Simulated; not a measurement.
A free-standing honeycomb monolayer of GaP was relaxed with 5 functionals, cell and atoms free, the symmetry of the start kept (meshes: PBE 12×12×1, r2SCAN 12×12×1, PBEsol 12×12×1, LDA 12×12×1, HSE06 6×6×1). All values are calculated for a non-magnetic cell, which may be hypothetical.

The PBE result:
```
CELL_PARAMETERS angstrom
3.89601 0.00000 0.00000
-1.94800 3.37404 0.00000
0.00000 0.00000 24.60000
ATOMIC_POSITIONS crystal
Ga 0.33333 0.66667 0.32554
P 0.66667 0.33333 0.34112
```
Periodic in the plane only; c spans the vacuum.

In-plane lattice: a = 3.896 Å, b = 3.896 Å, γ = 120.0°; thickness between the outer nuclei 0.38 Å. Ga has 3 P at 2.28 Å; P has 3 Ga at 2.28 Å.

Q: How does the cell change with HSE06?

A: a = 3.884 Å; the area differs by -0.6 % from PBE's. Ga is surrounded by 3 P at 2.26 Å; P is surrounded by 3 Ga at 2.26 Å.

Q: How does the cell change with r2SCAN?

A: a = 3.869 Å; the area differs by -1.4 % from PBE's. Around Ga lie 3 P at 2.25 Å; around P lie 3 Ga at 2.25 Å.

Q: Held at the r2SCAN cell, what mean stress do LDA and PBE find, and does its sign point to their own minimum?

A: Yes. LDA -0.97 N/m, and its relaxed area is -2.2 % from r2SCAN's; PBE +1.06 N/m, and its relaxed area is +1.4 % from r2SCAN's. Compression counts positive, so a positive stress asks for a larger cell.

Cost: 7 timed runs behind this (inputs of 2 atoms) took 4.1 to 64 s of wall time each (median 6 s), on 2 threads of AMD EPYC 7R13 (Zen 3), plus one NVIDIA H100 GPU for 5 of the runs. Among them: LDA single point, 4.1 s on 2 threads; HSE06 relaxation, 64 s on one NVIDIA H100 GPU, with 2 threads. The times give a sense of scale, and aren't a controlled comparison. The hosts were shared, and the program was a development build.
